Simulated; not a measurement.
The cell is an ordered 4-atom cell of MgHgO₂ on the zincblende lattice (R3m); cell and atoms were relaxed with r2SCAN. It is trigonal, R3m (No. 160); conventional cell a = 3.364 Å, c = 17.572 Å, 14.35 Å³ an atom. Around Mg lie 4 O at 1.93–2.02 Å; around Hg lie 4 O at 2.21–2.26 Å; around O lie 3 Mg at 2.02 Å and 1 Hg at 2.21 Å; around O lie 1 Mg at 1.93 Å and 3 Hg at 2.26 Å.

```
Mg Hg O
1.0
     1.68192    0.97105    5.85723
    -1.68192    0.97105    5.85723
     0.00000   -1.94211    5.85723
Mg Hg O
1 1 2
Direct
  0.00087 0.00087 0.00087
  0.49191 0.49191 0.49191
  0.36626 0.36626 0.36626
  0.89096 0.89096 0.89096
```

The questions ask for values computed with a plane-wave code on this geometry. No magnetic order and no zero-point or thermal motion; the cell was built from a prototype and may be hypothetical.

Question: What gap does PBE give, and where are the band edges?

Answer: PBE gives a gap of zero: filled and empty bands touch at Γ.

Question: Estimate the gap with r2SCAN on 8×8×8.

Answer: r2SCAN gives a direct gap of 0.08 eV at Γ.

Question: How does the gap change from PBE to HSE06 (6×6×6)?

Answer: HSE06 gives a direct gap of 0.94 eV at Γ.

Question: Roughly how does the cost of the PBE+SOC run (8×8×8) compare with r2SCAN's (8×8×8)?

Answer: About 2.2 times as much (60 core-seconds against 28 core-seconds, on 2 threads of Arm Neoverse V1, on a shared host).

Only the levels marked +SOC include spin-orbit coupling.

Gaps or overlaps of about a tenth of an eV are at the limit of these meshes: between the points read a gap can be smaller or closed.

Gaps under 0.1 eV (PBE+SOC, r2SCAN) can't be told from a closed one: the bands may be in normal order or already inverted, which a gap's size doesn't show.
